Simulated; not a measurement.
Cd, diamond: geometry optimisation

These are results of DFT, revPBE, plane waves (420 eV) with PAW, scalar-relativistic, not measurements. (PAW data from PBE, frozen cores regenerated.)

k-point mesh 9×9×9, Fermi-Dirac smearing 0.1 eV, no spin polarisation. Cell and atoms relax.

Starting structure:

```
Cd
1.0
     0.00000    3.07726    3.07726
     3.07726    0.00000    3.07726
     3.07726    3.07726    0.00000
Cd
2
Cartesian
  0.7693 0.7693 0.7693
  5.3852 5.3852 5.3852
```

Question: What cell does the relaxation end in?

Answer: Fd-3m with a = 6.870 Å; 40.54 Å³ per atom against 29.14 at the start (39.1 %).

Question: How much energy does the relaxation gain?

Answer: 217.8 meV per atom.

Cost: the revPBE relaxation behind this (2 atoms in its input) took 12 s of wall time on 2 threads of Arm Neoverse V1. The host was shared, and the program was a development build.
